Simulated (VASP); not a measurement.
# CoO (Fm-3m) in VASP: a series of runs

Runs on CoO. Level: PBE+U. Tasks: band structure, relaxation of cell and atoms.

Program: VASP 6.6.1. These are calculated values, not measurements. Logs are shortened: lines on timing, memory, paths and dates and some standing lists are left out, and cuts for length are marked.

## Step 1: Starting point

The structure is cubic, space group Fm-3m (No. 225). Conventional cell: a = 4.244 Å, b = 4.244 Å, c = 4.244 Å, α = 90.00°, β = 90.00°, γ = 90.00°. Co (site symmetry m-3m) has 6 O at 2.12 Å as nearest neighbours. O (site symmetry m-3m) is surrounded by 6 Co at 2.12 Å.

The cell was built by a generator and needn't be a form met in nature.

## Step 2: Band structure, PBE+U, collinear spin, ferromagnetic start

Input file INCAR:

```
SYSTEM = CoO
PREC = Accurate ; ENCUT = 520
EDIFF = 1E-6 ; ISMEAR = 0
SIGMA = 0.03 ; LREAL = .FALSE.
LASPH = .TRUE. ; NELM = 150
ALGO = Normal ; ISIF = 2
LWAVE = .FALSE. ; LCHARG = .FALSE.
ISPIN = 2 ; MAGMOM = 3 0
LORBIT = 11 ; LMAXMIX = 4
LDAU = .TRUE. ; LDAUTYPE = 2
LDAUL = 2 -1 ; LDAUU = 3.32 0
LDAUJ = 0 0 ; LDAUPRINT = 1
GGA = PE ; NBANDS = 18
AMIX = 0.2 ; BMIX = 1E-4
AMIX_MAG = 0.8 ; BMIX_MAG = 1E-4
ICORELEVEL = 1
```

Input file KPOINTS:

```
Automatic mesh
0
G
  12 12 12
  0 0 0
```

Input file POSCAR:

```
CoO                                     
1.0
    0.0000000000      2.1218731822      2.1218731822
    2.1218731822      0.0000000000      2.1218731822
    2.1218731822      2.1218731822      0.0000000000
  Co              O             
     1     1
Direct
     0.0000000000000000    0.0000000000000000    0.0000000000000000
     0.5000000000000000    0.5000000000000000    0.5000000000000000
```

Input file KPOINTS_OPT:

```
explicit points
209
Reciprocal
 0.0000000000  0.0000000000  0.0000000000 1
 0.0263157895  0.0000000000  0.0263157895 1
 0.0526315789  0.0000000000  0.0526315789 1
 0.0789473684  0.0000000000  0.0789473684 1
 0.1052631579  0.0000000000  0.1052631579 1
 0.1315789474  0.0000000000  0.1315789474 1
[... 201 lines left out ...]
 0.4250000000  0.0000000000  0.4250000000 1
 0.4500000000  0.0000000000  0.4500000000 1
```

Potentials or basis: VASP PAW PBE potentials, release 64 (Co, O).

Started as:

```
> cat potpaw_PBE.64/Co/POTCAR potpaw_PBE.64/O/POTCAR > POTCAR
> mpirun -np 1 vasp_std > vasp.out
```

OUTCAR:

```text
SYSTEM = CoO
   PREC = Accurate
   ENCUT = 520
   EDIFF = 1E-6
   ISMEAR = 0
   LREAL = .FALSE.
   LASPH = .TRUE.
   NELM = 150
   ISIF = 2
   ISPIN = 2
   LORBIT = 11
   GGA = PE
   AMIX = 0.2
   AMIX_MAG = 0.8

 ion  position               nearest neighbor table
   1  0.000  0.000  0.000-   2 2.12   2 2.12   2 2.12   2 2.12   2 2.12   2 2.12
   2  0.500  0.500  0.500-   1 2.12   1 2.12   1 2.12   1 2.12   1 2.12   1 2.12

  LATTYP: Found a face centered cubic cell.
 ALAT       =     4.2437463644

  Lattice vectors:

 A1 = (   0.0000000000,   2.1218731822,   2.1218731822)
 A2 = (   2.1218731822,   0.0000000000,   2.1218731822)
 A3 = (   2.1218731822,   2.1218731822,   0.0000000000)

Analysis of symmetry for initial positions (statically):
=====================================================================
 Subroutine PRICEL returns:
 Original cell was already a primitive cell.

 Routine SETGRP: Setting up the symmetry group for a
 face centered cubic supercell.

 Subroutine GETGRP returns: Found 48 space group operations
 (whereof 48 operations were pure point group operations)
 out of a pool of 48 trial point group operations.

The static configuration has the point symmetry O_h .

Analysis of symmetry for dynamics (positions and initial velocities):
=====================================================================
 Subroutine PRICEL returns:
 Original cell was already a primitive cell.

 Routine SETGRP: Setting up the symmetry group for a
 face centered cubic supercell.

 Subroutine GETGRP returns: Found 48 space group operations
 (whereof 48 operations were pure point group operations)
 out of a pool of 48 trial point group operations.

The dynamic configuration has the point symmetry O_h .

Analysis of structural, dynamic, and magnetic symmetry:
=====================================================================
 Subroutine PRICEL returns:
 Original cell was already a primitive cell.

 Routine SETGRP: Setting up the symmetry group for a
 face centered cubic supercell.

[... 172 lines left out ...]
  o =  0.6537  v =  0.0000  0.0000  0.0000  0.0000  0.0000  0.0000  0.7153 -0.0000 -0.6989  0.0000      0.0000  0.0000  0.0000  0.0000  0.0000  0.0000  0.0000  0.0000  0.0000  0.0000
  o =  0.6537  v =  0.0000  0.0000  0.0000  0.0000  0.0000  0.0000  0.6989 -0.0000  0.7153  0.0000      0.0000  0.0000  0.0000  0.0000  0.0000  0.0000  0.0000  0.0000  0.0000  0.0000
  o =  0.9684  v =  0.0000 -0.3031  0.0000 -0.9529  0.0000  0.0000  0.0000  0.0000  0.0000  0.0000      0.0000  0.0000  0.0000  0.0000  0.0000  0.0000  0.0000  0.0000  0.0000  0.0000
  o =  0.9684  v =  0.0000  0.9529  0.0000 -0.3031 -0.0000  0.0000  0.0000  0.0000  0.0000  0.0000      0.0000  0.0000  0.0000  0.0000  0.0000  0.0000  0.0000  0.0000  0.0000  0.0000
  o =  0.9684  v =  1.0000  0.0000  0.0000  0.0000  0.0000  0.0000  0.0000  0.0000  0.0000  0.0000      0.0000  0.0000  0.0000  0.0000  0.0000  0.0000  0.0000  0.0000  0.0000  0.0000
  o =  1.0134  v =  0.0000 -0.0000 -0.0174 -0.0000 -0.9998  0.0000  0.0000  0.0000  0.0000  0.0000      0.0000  0.0000  0.0000  0.0000  0.0000  0.0000  0.0000  0.0000  0.0000  0.0000
  o =  1.0134  v =  0.0000 -0.0000  0.9998  0.0000 -0.0174  0.0000  0.0000  0.0000  0.0000  0.0000      0.0000  0.0000  0.0000  0.0000  0.0000  0.0000  0.0000  0.0000  0.0000  0.0000

 number of electron      15.0000005 magnetization       3.0000189

 Free energy of the ion-electron system (eV)
  ---------------------------------------------------
  ext. energy  EPLUGINS =         0.00000000
  ---------------------------------------------------
  free energy    TOTEN  =       -11.29134545 eV

  energy without entropy =      -11.28928710  energy(sigma->0) =      -11.29031627

 the core state eigenenergies are
   1-  1s  -7578.0089  2s   -884.1131  2p   -755.0755  3s    -87.5024  3p    -50.7939

   2-  1s   -498.2248

 E-fermi :   7.5401     XC(G=0): -12.4539

 val. band max:        7.5355746097   @ k =  -0.2500   0.2500   0.0833
 cond. band min:       7.5425245574   @ k =   0.4167   0.1667   0.0833
 fundamental gap:      0.0069499476
 Fermi energy:         7.5400723241

 spin component 1

 k-point     1 :       0.0000    0.0000    0.0000
  band No.  band energies     occupation
      1     -12.0630      1.00000
      2       2.9040      1.00000
      3       2.9040      1.00000
      4       3.3484      1.00000
      5       3.3484      1.00000
      6       3.3484      1.00000
[... 1001 lines left out ...]
     17      36.2641      0.00000
     18      37.9953      0.00000

 [... further k-points ...]

------------------------ aborting loop because EDIFF is reached ----------------------------------------

  FORCE on cell =-STRESS in cart. coord.  units (eV):
  Direction    XX          YY          ZZ          XY          YZ          ZX
  --------------------------------------------------------------------------------------
  -------------------------------------------------------------------------------------
  Total        0.0330478      0.0330478      0.0330478      0.0000000     -0.0000000      0.0000000
  in kB        2.7711794      2.7711794      2.7711794      0.0000000     -0.0000000      0.0000000
  external PRESSURE =       2.7711794 kB  Pullay stress =       0.0000000 kB

 VOLUME and BASIS-vectors are now :
 -----------------------------------------------------------------------------
  energy-cutoff  :      520.00
  volume of cell :       19.11
      direct lattice vectors                 reciprocal lattice vectors
     0.000000000  2.121873182  2.121873182    -0.235640850  0.235640850  0.235640850
     2.121873182  0.000000000  2.121873182     0.235640850 -0.235640850  0.235640850
     2.121873182  2.121873182  0.000000000     0.235640850  0.235640850 -0.235640850

 POSITION                                       TOTAL-FORCE (eV/Angst)
 -----------------------------------------------------------------------------------
      0.00000      0.00000      0.00000         0.000000      0.000000      0.000000
      2.12187      2.12187      2.12187        -0.000000     -0.000000     -0.000000
 -----------------------------------------------------------------------------------
    total drift:                                0.000000     -0.000000     -0.000000

  FREE ENERGIE OF THE ION-ELECTRON SYSTEM (eV)
  ---------------------------------------------------
  free  energy   TOTEN  =       -11.2913454472 eV

  energy  without entropy=      -11.2892871006  energy(sigma->0) =      -11.29031627

 total charge

# of ion       s       p       d       tot
------------------------------------------
    1        0.300   0.370   7.147   7.817
    2        1.552   3.453   0.000   5.006
--------------------------------------------------
tot          1.853   3.823   7.147  12.823

 magnetization (x)

# of ion       s       p       d       tot
------------------------------------------
    1        0.021   0.018   2.690   2.729
    2        0.024   0.235   0.000   0.259
--------------------------------------------------
tot          0.045   0.253   2.690   2.988
```

OSZICAR:

```text
N       E                     dE             d eps       ncg     rms          rms(c)
DAV:   1     0.828311177238E+02    0.82831E+02   -0.70455E+03  5328   0.102E+03
DAV:   2    -0.799092647360E+01   -0.90822E+02   -0.77675E+02  5448   0.224E+02
DAV:   3    -0.133285258775E+02   -0.53376E+01   -0.52432E+01  6032   0.585E+01
[... 33 lines left out ...]
       N       E                     dE             ncg
DAV:   1     0.124808058005E+05   -0.35816E+05     4866
DAV:   2     0.726202782868E+04   -0.52188E+04     5048
DAV:   3     0.697336542936E+04   -0.28866E+03     5484
DAV:   4     0.697036921487E+04   -0.29962E+01     5660
DAV:   5     0.697030196744E+04   -0.67247E-01     6010
DAV:   6     0.697029906953E+04   -0.28979E-02     6422
DAV:   7     0.697029903174E+04   -0.37780E-04     5548
DAV:   8     0.697029903027E+04   -0.14765E-05     4226
DAV:   9     0.697029903017E+04   -0.94929E-07     3314
```

stdout:

```text
POSCAR found type information on POSCAR CoO
 POSCAR found :  2 types and       2 ions
 scaLAPACK will be used
 LDA part: xc-table for (Slater+PW92), standard interpolation
 POSCAR, INCAR and KPOINTS ok, starting setup
 FFT: planning ... GRIDC
 FFT: planning ... GRID_SOFT
 FFT: planning ... GRID
 WAVECAR not read
 entering main loop
 Start KPOINTS_OPT (optional k-point list driver)
k-point batch [1-72\209]
k-point batch [73-144\209]
k-point batch [145-209\209]
```

It took 79 s on 1 thread of AMD EPYC 9R45 (Zen 5), shared host; peak memory 0.17 GiB.

Results:

| Quantity | Value |
| --- | --- |
| Free energy | -11.2913 eV |
| Pressure | 0.3 GPa |
| Band gap along the path | none (metal or under the smearing width) |
| Net moment | 3.00 μB per cell |
| Site moments | Co +2.73; O +0.26 μB |
| Valence electrons inside the program's atomic spheres | Co 7.82; O 5.01 |

Eigenvalues of the final occupation matrices:
```tsv
site	spin	trace	eigenvalues
site 1 d	1	4.93	0.97 0.97 0.97 1.01 1.01
site 1 d	2	2.24	0.14 0.14 0.65 0.65 0.65
```

Core levels (eV, on the scale of the bands):
```
atom                                                levels
1 Co  1s -7578.0, 2s -884.1, 2p -755.1, 3s -87.5, 3p -50.8
 2 O                                             1s -498.2
```

Caveat: a cell with one magnetic atom can't hold antiferromagnetic order, which such compounds often take. The state reached can hang on the start; a lower one may exist.

(Continued in part 2 of 2.)
